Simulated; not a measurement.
Input and command of a calculation (plane waves; scalar-relativistic PAW potentials unless the input names others):

```yaml
crystal:
  lattice:
    - [3.2278321946, 0.0, 0.0]
    - [-1.6139160973, 2.6622711235, 0.0]
    - [0.0, 0.0, 32.0]
  atoms:
    - { symbol: Ti, position: [-0.0017759204, -0.0035518407, 0.5082088837] }
    - { symbol: O, position: [0.3332385529, 0.6664771059, 0.5360718592] }
    - { symbol: S, position: [0.3352040341, 0.6704080682, 0.455719257] }
  periodic: [true, true, false]
basis:
  ecutwfc: 420
kpoints:
  mp_grid: { grid: [18, 18, 1] }
hamiltonian:
  xc: pbe
  dispersion: d3bj
scf:
  occupations: { method: gaussian, width: 0.02 }
output:
  forces: true
  eigenvalues: true
  stress: true
```

```bash
dft run input.yaml --threads 2 --pin off --max-ram 6144MiB --backend cpu --events-out ev --progress --plain --runs-dir out
```

Abridged log:
```
Pseudopotentials: kind: paw
Pseudopotential: Ti, paw, valence charge 12, recommended cutoff 420 eV (normal)
Pseudopotential: O, paw, valence charge 6, recommended cutoff 420 eV (normal)
Pseudopotential: S, paw, valence charge 6, recommended cutoff 420 eV (normal)
Functional definition: PBE
Crystal: 3 atoms, lattice volume = 274.988 Å³
Basis set: ecut = 420 eV, 5387 PW (Γ), exchange–correlation on 48×48×432 points (8 copies of the dense FFT grid, shifted against one another)
Bands: 16, of which v1, the nominal top of the filled ones, is band 12 counted from 1 (11 counted from 0)
Symmetry: 2 space group operations
Space group: Cm (ITA 8), of the structure as read, at distance tolerance 6.5e-5 Å
k-points: 91 of 324 (time reversal used)
Initial density: superposition of atomic densities (neutral atoms: chi_scale 0, normalization atom), corrected by the library's trained network
Initial wavefunctions: pseudopotential atomic-orbital guess
Functional: x = pbe(κ = 0.804, μ = 0.21951497), c = pbe(β = 0.06672455)
SCF iter   1: F=—  HF=-3972.824421 eV  |F-HF|=—  |Δ(HF+E_count)|=         —  Δρ=4.28e-3  dr2=7.07e-2  ethr=1.77e-3  ⟨swp⟩=13.7  Hψ=13299  notcnv=0
SCF iter   2: F=—  HF=-3972.828524 eV  |F-HF|=—  |Δ(HF+E_count)|=   4.10e-3  Δρ=4.93e-3  dr2=1.23e-1  ethr=2.95e-4  ⟨swp⟩=3.8  Hψ=4169  notcnv=0
SCF iter   3: F=—  HF=-3972.815603 eV  |F-HF|=—  |Δ(HF+E_count)|=   1.29e-2  Δρ=1.52e-3  dr2=1.52e-2  ethr=2.95e-4  ⟨swp⟩=2.2  Hψ=2373  notcnv=0
SCF iter   4: F=—  HF=-3972.818901 eV  |F-HF|=—  |Δ(HF+E_count)|=   3.30e-3  Δρ=2.74e-3  dr2=4.29e-2  ethr=6.35e-5  ⟨swp⟩=3.1  Hψ=3523  notcnv=0  recentre
SCF iter   5: F=—  HF=-3972.814895 eV  |F-HF|=—  |Δ(HF+E_count)|=   4.01e-3  Δρ=7.74e-4  dr2=1.44e-3  ethr=6.35e-5  ⟨swp⟩=2.6  Hψ=2512  notcnv=0
SCF iter   6: F=—  HF=-3972.815343 eV  |F-HF|=—  |Δ(HF+E_count)|=   4.48e-4  Δρ=5.03e-4  dr2=5.57e-4  ethr=5.99e-6  ⟨swp⟩=3.3  Hψ=3398  notcnv=0
SCF iter   7: F=—  HF=-3972.815253 eV  |F-HF|=—  |Δ(HF+E_count)|=   8.99e-5  Δρ=1.77e-4  dr2=5.74e-5  ethr=2.32e-6  ⟨swp⟩=2.6  Hψ=2037  notcnv=0
SCF iter   8: F=—  HF=-3972.815222 eV  |F-HF|=—  |Δ(HF+E_count)|=   3.17e-5  Δρ=3.68e-5  dr2=2.71e-6  ethr=2.39e-7  ⟨swp⟩=3.0  Hψ=2651  notcnv=0
SCF iter   9: F=-3972.815221 eV  HF=-3972.815221 eV  |F-HF|=1.30e-8  |Δ(HF+E_count)|=   6.43e-8  Δρ=6.45e-6  dr2=7.26e-8  ethr=4.17e-10  ⟨swp⟩=8.4  Hψ=10461  notcnv=0
SCF 1 converged in 9 iterations: F = -3972.815221 eV  dr2 = 7.26e-8
SCF converged after 9 iterations
Free energy (F): -3972.815221 eV
Harris-Foulkes:  -3972.815221 eV  (|F-HF|=1.30e-8)
Internal energy: -3972.815221 eV  (E = F + TS)
E sigma→0 (E₀):  -3972.815221 eV
Fermi energy:    -5.973171 eV
  E_disp       = -0.618582  (pairwise vdW)
--- Forces (eV/Å), atoms counted from 1 ---
  atom   1  Ti     0.00000000     0.00104626     0.00237867
  atom   2  O      0.00000000     0.00120528    -0.00115494
  atom   3  S      0.00000000    -0.00225425    -0.00137498
--- 2D stress c σ (N/m, compression-positive) ---
       -6.055614       0.000000       0.000000
        0.000000      -2.251354       0.000000
        0.000000       0.000000       0.000000
  P = ½ c Tr σ = -4.1535 N/m
```

Apart from outputs, empty bands and the relaxation, which only the reference makes, the input differs from a reference run on usual settings in kpoints.mp_grid.grid: [12, 12, 1] → [18, 18, 1]. The reference, at the same geometry, ended its own course with largest force 0.003 eV/Å, gap on the mesh 0.57 eV. This run converged in 9 SCF iterations with an energy at zero smearing 0.01 meV/atom below the reference's, largest force 0.003 eV/Å, gap on the mesh 0.57 eV.

Cost: of two timed runs behind this (inputs of 3 atoms), the shorter took 24 s of wall time and the longer 63 s, on 2 threads (processor not recorded). Of these: PBE+D3(BJ) relaxation, 63 s. The program was a development build.
